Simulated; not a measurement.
# Zn₁₆PS₁₅, a cell with a point defect

```yaml
crystal:
  lattice:
    - [-5.39447, 5.39447, 5.39447]
    - [5.39447, -5.39447, 5.39447]
    - [5.39447, 5.39447, -5.39447]
  atoms:
    - { symbol: Zn, position: [0.00000, 0.00000, 0.00067] }
    - { symbol: Zn, position: [0.00000, 0.25067, 0.75000] }
    - { symbol: Zn, position: [0.00000, 0.50000, 0.50000] }
    - { symbol: Zn, position: [0.00000, 0.75000, 0.25000] }
    - { symbol: Zn, position: [0.25067, 0.00000, 0.75000] }
    - { symbol: Zn, position: [0.25000, 0.25000, 0.50000] }
    - { symbol: Zn, position: [0.25000, 0.50000, 0.25000] }
    - { symbol: Zn, position: [0.25000, 0.75000, 0.00000] }
    - { symbol: Zn, position: [0.50000, 0.00000, 0.50000] }
    - { symbol: Zn, position: [0.50000, 0.25000, 0.25000] }
    - { symbol: Zn, position: [0.50000, 0.50000, 0.00000] }
    - { symbol: Zn, position: [0.50000, 0.75000, 0.75000] }
    - { symbol: Zn, position: [0.75000, 0.00000, 0.25000] }
    - { symbol: Zn, position: [0.75000, 0.25000, 0.00000] }
    - { symbol: Zn, position: [0.75000, 0.50000, 0.75000] }
    - { symbol: Zn, position: [0.74933, 0.74933, 0.49933] }
    - { symbol: S, position: [0.25000, 0.25000, 0.25000] }
    - { symbol: S, position: [0.25000, 0.50000, 0.00000] }
    - { symbol: S, position: [0.25000, 0.75000, 0.75000] }
    - { symbol: S, position: [0.25000, 0.00000, 0.50000] }
    - { symbol: S, position: [0.50000, 0.25000, 0.00000] }
    - { symbol: S, position: [0.50000, 0.50000, 0.75000] }
    - { symbol: S, position: [0.50000, 0.75000, 0.50000] }
    - { symbol: S, position: [0.50000, 0.00000, 0.25000] }
    - { symbol: S, position: [0.75000, 0.25000, 0.75000] }
    - { symbol: S, position: [0.75000, 0.50000, 0.50000] }
    - { symbol: S, position: [0.75000, 0.75000, 0.25000] }
    - { symbol: S, position: [0.75000, 0.00000, 0.00000] }
    - { symbol: S, position: [0.00000, 0.25000, 0.50000] }
    - { symbol: S, position: [0.00000, 0.50000, 0.25000] }
    - { symbol: S, position: [0.00000, 0.75000, 0.00000] }
    - { symbol: P, position: [0.00000, 0.00000, 0.75000] }
```

Single point with r2SCAN, collinear spin. Cutoff 500 eV, PAW datasets, 3×3×3 (shifted by 0.5, 0.5, 0.5 steps) k mesh, fermi-dirac filling (width 0.1 eV).

The state carries no moments; the state need not be the lowest.

- Formation energy: -0.90 eV an atom against the elements' usual phases (free molecules for gases, crystals otherwise, with no correction for O₂ or N₂), so it is bound against them; other compounds may still compete. Relaxing would lower it.
- Contacts: Zn–S at 2.33 Å: least valence density 0.47 e/Å³ and ELF 0.32 there. Both are smooth PAW fields, read partly inside the augmentation spheres.
- Charges: Bader charges in e: Zn +0.87 to +0.96, P -0.80, S -0.95. In the mean Zn gives up most and S takes most.
- Electronic structure: It is a metal, with about 6.7 states/eV a cell as the mean within 0.25 eV of the Fermi level, mostly S p (46 %) and P p (41 %).

Origin: a cell with a point defect, so it need not be a known compound.

Time and hardware: the run behind this (32 atoms in its input) took 2.5 min on 4 threads (processor not recorded). The program was a development build.
